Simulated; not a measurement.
# ThSi2 (I4_1/amd): a single-point run

Wanted: a converged single-point run for ThSi2 (I4_1/amd), and a check of what comes out. The structure is shown as the input types it.

Computed with an electronic-structure code (Kohn-Sham DFT, with the functional, basis and potentials that each input names, unless a step's input says otherwise).

7 further runs of the same task are left out: 7 set aside as unsound or not needed.

### Step 1. The system as given

Symmetry: I4_1/amd, No. 141, tetragonal system. The conventional cell has a = 4.119 Å, b = 4.119 Å, c = 14.395 Å, α = 90.00°, β = 90.00°, γ = 90.00°. Around Th (site symmetry -4m2) lie 12 Si at 3.15 to 3.16 Å. Si (site symmetry 2mm) is surrounded by 3 Si at 2.39 to 2.40 Å and 6 Th at 3.15 to 3.16 Å.

Structure file:

```cif
data_structure
_symmetry_space_group_name_H-M 'P 1'
_symmetry_Int_Tables_number 1
_cell_length_a 7.7646
_cell_length_b 7.7646
_cell_length_c 7.7646
_cell_angle_alpha 149.238
_cell_angle_beta 149.238
_cell_angle_gamma 44.061
_cell_volume 122.11
loop_
_atom_site_label
_atom_site_type_symbol
_atom_site_fract_x
_atom_site_fract_y
_atom_site_fract_z
_atom_site_occupancy
Th1 Th 0.00000 0.00000 0.00000 1
Th2 Th 0.75000 0.25000 0.50000 1
Si1 Si 0.41681 0.41681 0.00000 1
Si2 Si 0.16681 0.66681 0.50000 1
Si3 Si 0.33319 0.83319 0.50000 1
Si4 Si 0.58319 0.58319 0.00000 1
```

### Step 2. The run

input.yaml

```yaml
crystal:
  lattice:
    - [-2.059459261804, 2.059459261804, 7.197670177258]
    - [2.059459261804, -2.059459261804, 7.197670177258]
    - [2.059459261804, 2.059459261804, -7.197670177258]
  atoms:
    - { symbol: Th, position: [-3.023011151513e-20, -3.023011151513e-20, 8.168637465205e-35] }
    - { symbol: Th, position: [0.75, 0.25, 0.5] }
    - { symbol: Si, position: [0.4168105007822, 0.4168105007822, -7.087556472684e-34] }
    - { symbol: Si, position: [0.1668105007822, 0.6668105007822, 0.5] }
    - { symbol: Si, position: [0.3331894992178, 0.8331894992178, 0.5] }
    - { symbol: Si, position: [0.5831894992178, 0.5831894992178, 5.44825665544e-34] }
basis:
  ecutwfc: 420
  ecutrho_ratio: 4
kpoints:
  mp_grid: { grid: [8, 8, 8] }
hamiltonian:
  xcs: pbe
scf:
  occupations: { method: gaussian, width: 0.05 }
  max_iter: 75
output:
  forces: true
  stress: true
```

On the command line:

```console
$ dft run input.yaml --threads 8 --pin off --max-ram 12288MiB --backend cpu --events-out ev --progress --plain --runs-dir out
```

The program printed:

```text
Error: YAML parse error: error: line 19 column 3: unknown field `xcs`, expected one of xc, dispersion, noncollinear_xc, pseudopotentials, hubbard, deformation_potential_offset, integrals
  --> <input>:19:3
   |
17 |   mp_grid: { grid: [8, 8, 8] }
18 | hamiltonian:
19 |   xcs: pbe
   |   ^ unknown field `xcs`, expected one of xc, dispersion, noncollinear_xc, pseudopotentials, hubbard, deformation_potential_offset, integrals
20 | scf:
21 |   occupations: { method: gaussian, width: 0.05 }
   |
```

Wall time 0.02 s (8 threads of Arm Neoverse V1, shared host); peak memory 0.021 GiB.

### Step 3. Diagnosis

The program refused the input before any cycle. Its message: «line 19 column 3: unknown field `xcs`, expected one of xc, dispersion, noncollinear_xc, pseudopotentials, hubbard, deformation_potential_offset, ...»

Look at the input: hamiltonian.xcs is pbe. The parser met a name that isn't among its keywords: a slip in spelling.

Fix: write the keyword in its listed form.

### Step 4. Second try

Besides the cure, the input differs in crystal.lattice, starting moments or positions, scf.max_iter, output requests.

input.yaml

```yaml
crystal:
  lattice:
    - [-2.0629985215, 2.0629985215, 7.1729948594]
    - [2.0629985215, -2.0629985215, 7.1729948594]
    - [2.0629985215, 2.0629985215, -7.1729948594]
  atoms:
    - { symbol: Th, position: [0.0, 0.0, 0.0] }
    - { symbol: Th, position: [0.75, 0.25, 0.5] }
    - { symbol: Si, position: [0.4165, 0.4165, 0.0] }
    - { symbol: Si, position: [0.1665, 0.6665, 0.5] }
    - { symbol: Si, position: [0.3335, 0.8335, 0.5] }
    - { symbol: Si, position: [0.5835, 0.5835, 0.0] }
basis:
  ecutwfc: 420
  ecutrho_ratio: 4
kpoints:
  mp_grid: { grid: [8, 8, 8] }
hamiltonian:
  xc: pbe
scf:
  occupations: { method: gaussian, width: 0.05 }
output:
  forces: true
  stress: true
  eigenvalues: true
```

On the command line:

```console
$ dft run input.yaml --threads 8 --pin off --max-ram 12288MiB --backend cpu --events-out ev --progress --plain --runs-dir out
```

Excerpt of the output:

```text
[...]
Basis set: ecut = 420 eV, 2363 PW (Γ), FFT grids on a1+a3, a2+a3, a3, exchange–correlation on 60×60×108 points (8 copies of the dense FFT grid, shifted against one another)
[...]
k-points: 59 of 512
[...]
SCF iter   1: F=—  HF=-29014.242782 eV  |F-HF|=—  |Δ(HF+E_count)|=         —  Δρ=2.34e-3  dr2=7.07e-3  ethr=1.77e-3  ⟨swp⟩=6.8  Hψ=8229  notcnv=0
preconditioner: auto → Kerker (q_TF=auto, 2.265 Å⁻¹)  [metal: Δε(μ)=0.016 eV  Ē_g=10.013 eV  σ=0.050 eV  W_gap=0.18  n_scr=24 (ndim 8)  ℏωp=20.2 eV  f_vac=0.000  D(μ)=4.72/eV (n_scr^D=34)]
SCF iter   2: F=—  HF=-29014.241722 eV  |F-HF|=—  |Δ(HF+E_count)|=   1.06e-3  Δρ=1.44e-3  dr2=3.10e-3  ethr=1.77e-5  ⟨swp⟩=2.3  Hψ=3017  notcnv=0
[...]
SCF iter   5: F=—  HF=-29014.241305 eV  |F-HF|=—  |Δ(HF+E_count)|=   1.87e-6  Δρ=1.59e-5  dr2=3.67e-7  ethr=2.39e-8  ⟨swp⟩=2.5  Hψ=2327  notcnv=0
SCF iter   6: F=-29014.241305 eV  HF=-29014.241305 eV  |F-HF|=1.14e-8  |Δ(HF+E_count)|=   7.95e-8  Δρ=3.17e-6  dr2=2.19e-8  ethr=2.50e-10  ⟨swp⟩=10.2  Hψ=7402  notcnv=0
[...]
SCF converged after 6 iterations
Free energy (F): -29014.241305 eV
[...]
E sigma→0 (E₀):  -29014.238263 eV
[...]
Fermi energy:    13.291700 eV
[...]
  P = ⅓ Tr σ = 1.1002 GPa (11.002 kbar)
[...]
```

It took 1.8 s on 8 threads of Arm Neoverse V1, shared host; peak memory 0.62 GiB.

### Step 5. Outcome

| quantity | value |
| --- | --- |
| first try | refused |
| cause | a misspelt key |
| second try | converged, 6 SCF cycles |
| energy (zero set by the potentials) | -29014.2413 eV |
| pressure | 1.10 GPa |
| gap on the mesh | none (metal on this mesh) |
| largest force | 0.023 eV/Å |

The second try converges in 6 SCF cycles. The largest force in the second run is 0.023 eV/Å, so the atoms are close to their relaxed places.
